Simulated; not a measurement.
## InGaSe under compression: one row to predict

It was reached by relaxing an invented guess, and it needn't be the stable form of this composition.

Computed with an electronic-structure code, DFT PBE, scalar-relativistic, plane waves, PAW. Settings of the last relaxation (3-atom cell): 420 eV, 12×12×8 k points, Gaussian smearing of 0.10 eV, no spin polarisation.

Space group P3m1 (No. 156). a = 4.058 Å, b = 4.058 Å, c = 5.354 Å, α = 90.00°, β = 90.00°, γ = 120.00°
```json
{"atom": "In", "site": "1b", "symmetry": "3m.", "x": "0.3333", "y": "0.6667", "z": "0.3400"}
{"atom": "Ga", "site": "1a", "symmetry": "3m.", "x": "0.0000", "y": "0.0000", "z": "0.9673"}
{"atom": "Se", "site": "1c", "symmetry": "3m.", "x": "0.6667", "y": "0.3333", "z": "0.6928"}
```

The cell was set to several volumes, with shape and atoms relaxed at each where symmetry leaves them free. Pressure is positive in compression, and energies count from the lowest row. No row has a gap on its mesh.

```
row  V (Å³/atom)  P (GPa)  ΔE (meV/atom)
  1       22.391     5.08           39.8
  2       23.154     3.30           20.0
  3       23.917        ?              ?
  4       24.681     0.77            1.3
  5       25.444    -0.04            0.0
  6       26.207    -0.51            1.1
  7       26.971    -1.11            4.9
  8       27.988    -1.70           14.1
```

Question: Find B = −V·ΔP/ΔV from rows 4 and 6 and from rows 1 and 2, and from the two its slope B′ and its value B0 at zero pressure.

Answer: Rows 4 and 6 give −(24.681 + 26.207)/2 × (-0.51 − (0.77))/(26.207 − 24.681) = 21.3 GPa at a mean pressure of 0.13 GPa. Rows 1 and 2 give −(22.391 + 23.154)/2 × (3.30 − (5.08))/(23.154 − 22.391) = 53.1 GPa at a mean pressure of 4.19 GPa. So B′ = (53.1 − 21.3)/(4.19 − (0.13)) = 7.83 and B0 = 21.3 − 7.83 × (0.13) = 20.3 GPa. A third-order Birch–Murnaghan fit to all the energies gives B0 = 24.2 GPa and B′ = 7.9.

Question: Estimate the pressure and energy of row 3.

Answer: From row 5, V0 = 25.444 × (1 + (-0.04)/20.3) = 25.394 Å³/atom. Murnaghan's form P = (B0/B′)·[(V0/V)^B′ − 1] gives (20.3/7.83) × [(25.394/23.917)^7.83 − 1] = 1.55 GPa; the computed pressure is 1.95 GPa, so the estimate is off by -0.40 GPa. The work of compression from row 4, with the mean of the two pressures, gives ΔE = 1.3 + (1.55 + 0.77)/2 × (24.681 − 23.917)/160.2 × 1000 = 6.8 meV/atom (1 eV/Å³ = 160.2 GPa); the computed value is 7.7 meV/atom.

All volumes keep the k mesh of the relaxed cell. A structure relaxed within its symmetry needn't be a true minimum.

Wall times with 3 atoms in the input, where recorded: PBE cell relaxation (2 runs), 20 to 94 s each; PBE fixed-volume relaxation (7 runs), 75 s to 1.8 min each. They ran on one thread of Intel Xeon Platinum 8375C (Ice Lake). Launch command: `dft run input.yaml --threads 1 --pin off --max-ram 2560MiB --backend cpu --events-out ev --progress --plain --runs-dir out`. The times give a sense of scale, and aren't a controlled comparison. The hosts were shared, so the times are rough. The program was a development build.
